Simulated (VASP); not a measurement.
# TePb (Fm-3m) in VASP: further runs

TePb is run at these levels: LDA; tasks: relaxation of cell and atoms, single point.

Program: VASP 6.6.1. These are calculated values, not measurements. Logs are shortened: lines on timing, memory, paths and dates and some standing lists are left out, and cuts for length are marked.

**The experiment to reproduce.**

A printed reference work, monograph reports, for a bulk crystal of TePb at 4.2 K: band gap 0.19 eV (direct).

The runs below are set against these values where they give the same quantity.

## 1. The cell of the first run

The structure is cubic, space group Fm-3m (No. 225). The conventional cell has a = 6.454 Å, b = 6.454 Å, c = 6.454 Å, α = 90.00°, β = 90.00°, γ = 90.00°. Te (site symmetry m-3m) has 6 Pb at 3.23 Å within 4.2 Å. Within 4.2 Å of Pb (site symmetry m-3m) lie 6 Te at 3.23 Å.

## 2. Relaxation of cell and atoms, LDA

The input, INCAR:

```
ALGO     = Normal         # electronic algorithm
EDIFF    = 1E-7           # SCF threshold, eV
EDIFFG   = -0.002         # ionic threshold
ENCUT    = 500            # plane-wave cutoff, eV
GGA      = CA             # functional
GGA_COMPAT= False        
IBRION   = 2              # ionic algorithm
ISIF     = 3              # what is computed and relaxed
ISMEAR   = 0              # smearing method
LASPH    = True           # aspherical terms in the spheres
LCHARG   = False          # write CHGCAR
LREAL    = False          # projectors in reciprocal space
LWAVE    = False          # write WAVECAR
NELM     = 120            # most SCF steps
NELMIN   = 4            
NSW      = 100            # ionic steps
PREC     = Accurate       # precision mode
SIGMA    = 0.02           # smearing width, eV
```

The input, KPOINTS:

```
k-points
0
Gamma
  6 6 6
```

The input, POSCAR:

```
TePb
1.0
    0.0000000000      3.2270500000      3.2270500000
    3.2270500000      0.0000000000      3.2270500000
    3.2270500000      3.2270500000      0.0000000000
Te Pb
1 1
Direct
    0.5000000000      0.5000000000      0.5000000000
    0.0000000000      0.0000000000      0.0000000000
```

Potentials or basis: VASP PAW LDA potentials, release 64 (Te, Pb_d).

Started as:

```sh
cat potpaw_LDA.64/Te/POTCAR potpaw_LDA.64/Pb_d/POTCAR > POTCAR
mpirun -np 1 vasp_std > vasp.out
```

OUTCAR:

```text
EDIFF = 1E-7
   EDIFFG = -0.002
   ENCUT = 500
   GGA = CA
   IBRION = 2
   ISIF = 3
   ISMEAR = 0
   LASPH = True
   LREAL = False
   NELM = 120
   NELMIN = 4
   NSW = 100
   PREC = Accurate

 ion  position               nearest neighbor table
   1  0.500  0.500  0.500-   2 3.23   2 3.23   2 3.23   2 3.23   2 3.23   2 3.23
   2  0.000  0.000  0.000-   1 3.23   1 3.23   1 3.23   1 3.23   1 3.23   1 3.23

  LATTYP: Found a face centered cubic cell.
 ALAT       =     6.4541000000

  Lattice vectors:

 A1 = (   0.0000000000,   3.2270500000,   3.2270500000)
 A2 = (   3.2270500000,   0.0000000000,   3.2270500000)
 A3 = (   3.2270500000,   3.2270500000,   0.0000000000)

Analysis of symmetry for initial positions (statically):
=====================================================================
 Subroutine PRICEL returns:
 Original cell was already a primitive cell.

 Routine SETGRP: Setting up the symmetry group for a
 face centered cubic supercell.

 Subroutine GETGRP returns: Found 48 space group operations
 (whereof 48 operations were pure point group operations)
 out of a pool of 48 trial point group operations.

The static configuration has the point symmetry O_h .

Analysis of symmetry for dynamics (positions and initial velocities):
=====================================================================
 Subroutine PRICEL returns:
 Original cell was already a primitive cell.

 Routine SETGRP: Setting up the symmetry group for a
 face centered cubic supercell.

 Subroutine GETGRP returns: Found 48 space group operations
 (whereof 48 operations were pure point group operations)
 out of a pool of 48 trial point group operations.

The dynamic configuration has the point symmetry O_h .

 Subroutine INISYM returns: Found 48 space group operations
 (whereof 48 operations are pure point group operations),
 and found     1 'primitive' translations

----------------------------------------------------------------------------------------

                                     Primitive cell

  volume of cell :      67.2120

  direct lattice vectors                    reciprocal lattice vectors
     0.000000000  3.227050000  3.227050000    -0.154940271  0.154940271  0.154940271
     3.227050000  0.000000000  3.227050000     0.154940271 -0.154940271  0.154940271
     3.227050000  3.227050000  0.000000000     0.154940271  0.154940271 -0.154940271

  length of vectors
[... 67 lines left out ...]
   ISPIN  =      1    spin polarized calculation?
   LNONCOLLINEAR =      F non collinear calculations
   LSORBIT =      F    spin-orbit coupling
   LASPH  =      T    aspherical Exc in radial PAW
   ENCUT  =  500.0 eV  36.75 Ry    6.06 a.u.   8.32  8.32  8.32*2*pi/ulx,y,z
   NELM   =    120;   NELMIN=  4; NELMDL= -5     # of ELM steps
   EDIFF  = 0.1E-06   stopping-criterion for ELM
   LREAL  =      F    real-space projection
   EDIFFG = -.2E-02   stopping-criterion for IOM
   NSW    =    100    number of steps for IOM
   IBRION =      2    ionic relax: 0-MD 1-quasi-New 2-CG
   NFREE  =      1    steps in history (QN), initial steepest desc. (CG)
   ISIF   =      3    stress and relaxation
   ISYM   =      2    0-nonsym 1-usesym 2-fastsym
   POTIM  = 0.5000    time-step for ionic-motion
   TEBEG  =    0.0;   TEEND  =   0.0 temperature during run
   PSTRESS=    0.0 pullay stress
   NELECT =      20.0000    total number of electrons
   NUPDOWN=      -1.0000    fix difference up-down
   EMIN   =  10.00;   EMAX   =-10.00  energy-range for DOS
   EFERMI =   0.00;   METHOD = LEGACY
   ISMEAR =     0;   SIGMA  =   0.02  broadening in eV -4-tet -1-fermi 0-gaus
   EFERMI_NEDOS =   21; number of points for ismear=-14 and -15
   IALGO  =     38    algorithm
   IMIX   =      4    mixing-type and parameters
     AMIX     =   0.40;   BMIX     =  1.00
     AMIX_MAG =   1.60;   BMIX_MAG =  1.00
  volume/ion in A,a.u.               =      33.61       226.78
  Fermi-wavevector in a.u.,A,eV,Ry     =   1.092955  2.065386 16.252862  1.194552
  Thomas-Fermi vector in A             =   2.229231
   LORBIT       =      0    0 simple, 1 ext, 2 COOP (PROOUT), +10 PAW based schemes
   GGA     = CA    functional components
   LHFCALC =     F    Hartree Fock is set to
   AEXX    =    0.0000 exact exchange contribution
   IVDW    =     0    specifies the selected vdW correction
   LEPSILON=     F    determine dielectric tensor
   LRPA    =     F    only Hartree local field effects (RPA)
 conjugate gradient relaxation of ions
 non-spin polarized calculation
 Gauss-broadening in eV      SIGMA  =   0.02
  energy-cutoff  :      500.00
  volume of cell :       67.21
 maximum number of plane-waves:      1724
 NGX is ok and might be reduce to    36

--------------------------------------- Ionic step        1  -------------------------------------------

 number of electron      20.0000002 magnetization

 Free energy of the ion-electron system (eV)
  ---------------------------------------------------
  ext. energy  EPLUGINS =         0.00000000
  ---------------------------------------------------
  free energy    TOTEN  =        -8.76609085 eV

  energy without entropy =       -8.76609085  energy(sigma->0) =       -8.76609085

------------------------ aborting loop because EDIFF is reached ----------------------------------------

  FORCE on cell =-STRESS in cart. coord.  units (eV):
  Direction    XX          YY          ZZ          XY          YZ          ZX
  --------------------------------------------------------------------------------------
  -------------------------------------------------------------------------------------
  Total       -0.6235846     -0.6235846     -0.6235846     -0.0000000     -0.0000000      0.0000000
  in kB      -14.8647930    -14.8647930    -14.8647930     -0.0000000     -0.0000000      0.0000000
  external PRESSURE =     -14.8647930 kB  Pullay stress =       0.0000000 kB
[... 59 lines left out ...]
--------------------------------------- Ionic step        3  -------------------------------------------

 number of electron      19.9999999 magnetization

 Free energy of the ion-electron system (eV)
  ---------------------------------------------------
  ext. energy  EPLUGINS =         0.00000000
  ---------------------------------------------------
  free energy    TOTEN  =        -8.77624437 eV

  energy without entropy =       -8.77624437  energy(sigma->0) =       -8.77624437

 E-fermi :   6.0119     XC(G=0):  -9.7331

 val. band max:        5.8995289590   @ k =   0.5000   0.0000   0.0000
 cond. band min:       6.4581607013   @ k =   0.5000   0.0000   0.0000
 fundamental gap:      0.5586317422
 Fermi energy:         6.0118664027

 k-point     1 :       0.0000    0.0000    0.0000
  band No.  band energies     occupation
      1     -10.8456      2.00000
      2     -10.8456      2.00000
      3     -10.8288      2.00000
      4     -10.8288      2.00000
      5     -10.8288      2.00000
      6      -6.4679      2.00000
      7       0.3098      2.00000
      8       4.4081      2.00000
      9       4.4081      2.00000
     10       4.4081      2.00000
     11       9.9189      0.00000
     12       9.9189      0.00000
     13       9.9189      0.00000
     14      11.5904      0.00000
[... 282 lines left out ...]
  FREE ENERGIE OF THE ION-ELECTRON SYSTEM (eV)
  ---------------------------------------------------
  free  energy   TOTEN  =        -8.7762443660 eV

  energy  without entropy=       -8.7762443660  energy(sigma->0) =       -8.77624437

 reached required accuracy - stopping structural energy minimisation
```

OSZICAR:

```text
N       E                     dE             d eps       ncg     rms          rms(c)
DAV:   1     0.149877780869E+03    0.14988E+03   -0.91973E+03   448   0.134E+03
DAV:   2     0.171604774124E+01   -0.14816E+03   -0.14535E+03   478   0.335E+02
DAV:   3    -0.862141254281E+01   -0.10337E+02   -0.10269E+02   592   0.974E+01
[... 24 lines left out ...]
DAV:   3    -0.877623663201E+01    0.46778E-02   -0.20174E-02   556   0.244E+00    0.682E-02
DAV:   4    -0.877624679035E+01   -0.10158E-04   -0.33779E-04   448   0.197E-01    0.555E-02
DAV:   5    -0.877624612240E+01    0.66795E-06   -0.82807E-05   552   0.993E-02    0.153E-02
DAV:   6    -0.877624443405E+01    0.16883E-05   -0.81895E-06   580   0.521E-02    0.403E-03
DAV:   7    -0.877624436602E+01    0.68035E-07   -0.40977E-07   448   0.660E-03
   3 F= -.87762444E+01 E0= -.87762444E+01  d E =-.101535E-01
```

CONTCAR:

```text
TePb
   1.00000000000000
    -0.0000000000000000    3.1925147725336718    3.1925147725336718
     3.1925147725336718   -0.0000000000000000    3.1925147725336718
     3.1925147725336718    3.1925147725336718    0.0000000000000000
  Te              Pb
     1     1
Direct
     0.5000000000000000    0.5000000000000000    0.5000000000000000
     0.0000000000000000    0.0000000000000000    0.0000000000000000

  0.00000000E+00  0.00000000E+00  0.00000000E+00
  0.00000000E+00  0.00000000E+00  0.00000000E+00
```

Run time: 40 s. Hardware: 1 thread of Intel Xeon (Emerald Rapids), shared host; peak memory 0.18 GiB.

What came out:

- Free energy: -8.7762 eV
- Relaxed volume: 32.54 Å³/atom
- Relaxed cell: a = 4.515 Å, b = 4.515 Å, c = 4.515 Å, α = 60.00°, β = 60.00°, γ = 60.00°
- Space group after relaxing (to 0.1 Å): Fm-3m (No. 225)
- Energy gained by relaxing: 5.1 meV/atom
- Ionic steps: 3
- Pressure after relaxing: 0.0 GPa
- Band gap on the k mesh: 0.56 eV

The path:
| step | energy change (eV) | largest force (eV/Å) | pressure (GPa) | volume (Å³) |
| --- | --- | --- | --- | --- |
| 1 | 0.0000 | 0.0000 | -1.49 | 67.21 |
| 2 | -0.0084 | 0.0000 | 0.67 | 64.22 |
| 3 | -0.0102 | 0.0000 | -0.01 | 65.08 |

Final structure:
```
Te Pb
1.0
     0.00000    3.19251    3.19251
     3.19251    0.00000    3.19251
     3.19251    3.19251    0.00000
Te Pb
1 1
Cartesian
  3.1925 3.1925 3.1925
  0.0000 0.0000 0.0000
```

Caveat: spin-orbit coupling is left out, which moves the levels of the heavy elements. Zero-point motion and thermal expansion aren't in these numbers.

## 3. Single point, LDA

This run uses another cell than the first one, of 32.49 Å³/atom.

The input, INCAR:

```
PREC = Accurate ; ENCUT = 500
EDIFF = 1E-6 ; ISMEAR = 0
SIGMA = 0.02 ; LREAL = F
LASPH = T ; NELM = 120
ALGO = Normal ; ISIF = 2
LWAVE = F ; LCHARG = T
GGA = CA ; LELF = T
LVHAR = T ; NBANDS = 17
GGA_COMPAT = F
```

The input, KPOINTS:

```
regular mesh
0
Gamma
  6 6 6
```

The input, POSCAR:

```
TePb
1.0
    0.0000000000      3.1907804017      3.1907804017
    3.1907804017      0.0000000000      3.1907804017
    3.1907804017      3.1907804017      0.0000000000
Te Pb
1 1
Direct
    0.5000000000      0.5000000000      0.5000000000
    0.0000000000      0.0000000000      0.0000000000
```

Potentials or basis: VASP PAW LDA potentials, release 64 (Te, Pb_d).

Started as:

```sh
cat potpaw_LDA.64/Te/POTCAR potpaw_LDA.64/Pb_d/POTCAR > POTCAR
mpirun -np 1 vasp_std > vasp.out
```

OUTCAR:

```text
PREC = Accurate
   ENCUT = 500
   EDIFF = 1E-6
   ISMEAR = 0
   LREAL = F
   LASPH = T
   NELM = 120
   ISIF = 2
   GGA = CA

 ion  position               nearest neighbor table
   1  0.500  0.500  0.500-   2 3.19   2 3.19   2 3.19   2 3.19   2 3.19   2 3.19
   2  0.000  0.000  0.000-   1 3.19   1 3.19   1 3.19   1 3.19   1 3.19   1 3.19

  LATTYP: Found a face centered cubic cell.
 ALAT       =     6.3815608034

  Lattice vectors:

 A1 = (   0.0000000000,   3.1907804017,   3.1907804017)
 A2 = (   3.1907804017,   0.0000000000,   3.1907804017)
 A3 = (   3.1907804017,   3.1907804017,   0.0000000000)

Analysis of symmetry for initial positions (statically):
=====================================================================
 Subroutine PRICEL returns:
 Original cell was already a primitive cell.

 Routine SETGRP: Setting up the symmetry group for a
 face centered cubic supercell.

 Subroutine GETGRP returns: Found 48 space group operations
 (whereof 48 operations were pure point group operations)
[... 152 lines left out ...]
  free energy    TOTEN  =        -8.77567878 eV

  energy without entropy =       -8.77567878  energy(sigma->0) =       -8.77567878

 E-fermi :   6.0228     XC(G=0):  -9.7404

 val. band max:        5.9221379137   @ k =   0.5000   0.0000   0.0000
 cond. band min:       6.4771356746   @ k =   0.5000   0.0000   0.0000
 fundamental gap:      0.5549977609
 Fermi energy:         6.0227786614

 k-point     1 :       0.0000    0.0000    0.0000
  band No.  band energies     occupation
      1     -10.8265      2.00000
      2     -10.8265      2.00000
      3     -10.8095      2.00000
      4     -10.8095      2.00000
      5     -10.8095      2.00000
      6      -6.4601      2.00000
[... 297 lines left out ...]
      4     -10.7898      2.00000
      5     -10.7784      2.00000
      6      -4.5118      2.00000
[... 9 lines left out ...]
     16      16.7432      0.00000
     17      17.4850      0.00000

------------------------ aborting loop because EDIFF is reached ----------------------------------------

  FORCE on cell =-STRESS in cart. coord.  units (eV):
  Direction    XX          YY          ZZ          XY          YZ          ZX
  --------------------------------------------------------------------------------------
  -------------------------------------------------------------------------------------
  Total        0.0277305      0.0277305      0.0277305     -0.0000000     -0.0000000      0.0000000
  in kB        0.6838281      0.6838281      0.6838281     -0.0000000     -0.0000000      0.0000000
  external PRESSURE =       0.6838281 kB  Pullay stress =       0.0000000 kB

 VOLUME and BASIS-vectors are now :
 -----------------------------------------------------------------------------
  energy-cutoff  :      500.00
  volume of cell :       64.97
      direct lattice vectors                 reciprocal lattice vectors
     0.000000000  3.190780402  3.190780402    -0.156701476  0.156701476  0.156701476
     3.190780402  0.000000000  3.190780402     0.156701476 -0.156701476  0.156701476
     3.190780402  3.190780402  0.000000000     0.156701476  0.156701476 -0.156701476

 POSITION                                       TOTAL-FORCE (eV/Angst)
 -----------------------------------------------------------------------------------
      3.19078      3.19078      3.19078         0.000000      0.000000     -0.000000
      0.00000      0.00000      0.00000         0.000000      0.000000      0.000000
 -----------------------------------------------------------------------------------
    total drift:                               -0.000000      0.000000      0.000000

  FREE ENERGIE OF THE ION-ELECTRON SYSTEM (eV)
  ---------------------------------------------------
  free  energy   TOTEN  =        -8.7756787823 eV

  energy  without entropy=       -8.7756787823  energy(sigma->0) =       -8.77567878
```

Wall time 27 s (1 thread of Intel Xeon (Emerald Rapids), shared host); peak memory 0.17 GiB.

Results:

```yaml
Free_energy: -8.7757 eV
Pressure: 0.1 GPa
Band_gap_on_the_k_mesh: 0.56 eV
```

Levels at points of the mesh, in eV from the valence-band top:
| k point | band 7 | band 8 | band 9 | band 10 | band 11 | band 12 | band 13 | band 14 |
| --- | --- | --- | --- | --- | --- | --- | --- | --- |
| (0.00, 0.00, 0.00) | -5.59 | -1.50 | -1.50 | -1.50 | 4.02 | 4.02 | 4.02 | 5.69 |
| (0.50, 0.00, 0.00) | -8.85 | -0.99 | -0.99 | 0.00 | 0.55 | 1.10 | 1.10 | 8.33 |
| (0.50, 0.50, 0.00) | -7.42 | -4.83 | -3.04 | -3.04 | 3.08 | 5.52 | 5.52 | 6.82 |

Caveat: spin-orbit coupling is left out, which moves the levels of the heavy elements.

## 4. Relaxation of cell and atoms, LDA

This run uses another cell than the first one, of 32.49 Å³/atom.

The input, INCAR:

```
  PREC = Accurate
  ENCUT = 500
  EDIFF = 1E-7
  ISMEAR = 0
  SIGMA = 0.02
  LREAL = False
  LASPH = True
  NELM = 120
  ALGO = Normal
  ISIF = 3
  LWAVE = False
  LCHARG = False
  IBRION = 2
  NSW = 100
  EDIFFG = -0.002
  GGA_COMPAT = False
  NELMIN = 4
```

The input, KPOINTS:

```
Automatic mesh
0
Gamma
  8 8 8
```

POSCAR is that of step 3.

Started as:

```sh
cat potpaw_LDA.64/Te/POTCAR potpaw_LDA.64/Pb_d/POTCAR > POTCAR
mpirun -np 1 vasp_std > vasp.out
```

Wall time 34 s (1 thread of Intel Xeon 8481C, shared host); peak memory 0.19 GiB.

Results (log left out):

* Free energy: -8.7748 eV
* Relaxed volume: 32.53 Å³/atom
* Relaxed cell: a = 4.514 Å, b = 4.514 Å, c = 4.514 Å, α = 60.00°, β = 60.00°, γ = 60.00°
* Space group after relaxing (to 0.1 Å): Fm-3m (No. 225)
* Energy gained by relaxing: 0.0 meV/atom
* Ionic steps: 3
* Pressure after relaxing: 0.0 GPa
* Band gap on the k mesh: 0.56 eV

Final structure:
```
CELL_PARAMETERS angstrom
0.00000 3.19218 3.19218
3.19218 0.00000 3.19218
3.19218 3.19218 0.00000
ATOMIC_POSITIONS crystal
Te 0.50000 0.50000 0.50000
Pb 0.00000 0.00000 0.00000
```

Levels at points of the mesh, in eV from the valence-band top:
```
           k point  band 8  band 9  band 10  band 11  band 12  band 13
(0.00, 0.00, 0.00)   -1.49   -1.49    -1.49     4.02     4.02     4.02
(0.50, 0.00, 0.00)   -0.99   -0.99     0.00     0.56     1.11     1.11
(0.50, 0.50, 0.00)   -4.82   -3.03    -3.03     3.09     5.51     5.51
```

Caveat: spin-orbit coupling is left out, which moves the levels of the heavy elements.

## 5. Single point, LDA

The input, INCAR:

```
PREC     = Accurate       # precision mode
ENCUT    = 500            # plane-wave cutoff, eV
EDIFF    = 1E-6           # SCF threshold, eV
ISMEAR   = 0              # smearing method
SIGMA    = 0.1            # smearing width, eV
LREAL    = F              # projectors in reciprocal space
LASPH    = T              # aspherical terms in the spheres
NELM     = 120            # most SCF steps
ALGO     = Normal         # electronic algorithm
ISIF     = 2              # what is computed and relaxed
LWAVE    = F              # write WAVECAR
LCHARG   = F              # write CHGCAR
GGA      = CA             # functional
NBANDS   = 17             # bands
GGA_COMPAT= F
```

The input, KPOINTS:

```
Automatic mesh
0
Gamma
  6 6 6
```

The input, POSCAR:

```
TePb
1.0
    0.0000000000      3.2270500000      3.2270500000
    3.2270500000      0.0000000000      3.2270500000
    3.2270500000      3.2270500000      0.0000000000
Te Pb
1 1
Direct
    0.5000000000      0.5000000000      0.5000000000
    0.0000000000      0.0000000000      0.0000000000
```

Started as:

```sh
cat potpaw_LDA.64/Te/POTCAR potpaw_LDA.64/Pb_d/POTCAR > POTCAR
mpirun -np 1 vasp_std > vasp.out
```

Wall time 16 s (1 thread of Intel Xeon 8481C, shared host); peak memory 0.18 GiB.

Results (log left out):

```
Free energy            : -8.7661 eV
Pressure               : -1.5 GPa
Band gap on the k mesh : 0.63 eV
```

Levels at points of the mesh, in eV from the valence-band top:
| k point | band 8 | band 9 | band 10 | band 11 | band 12 | band 13 |
| --- | --- | --- | --- | --- | --- | --- |
| (0.00, 0.00, 0.00) | -1.36 | -1.36 | -1.36 | 3.99 | 3.99 | 3.99 |
| (0.50, 0.00, 0.00) | -0.88 | -0.88 | 0.00 | 0.63 | 1.20 | 1.20 |
| (0.50, 0.50, 0.00) | -4.55 | -2.83 | -2.83 | 3.24 | 5.40 | 5.40 |

Caveat: spin-orbit coupling is left out, which moves the levels of the heavy elements.

(Part 1 of 2 ends here.)
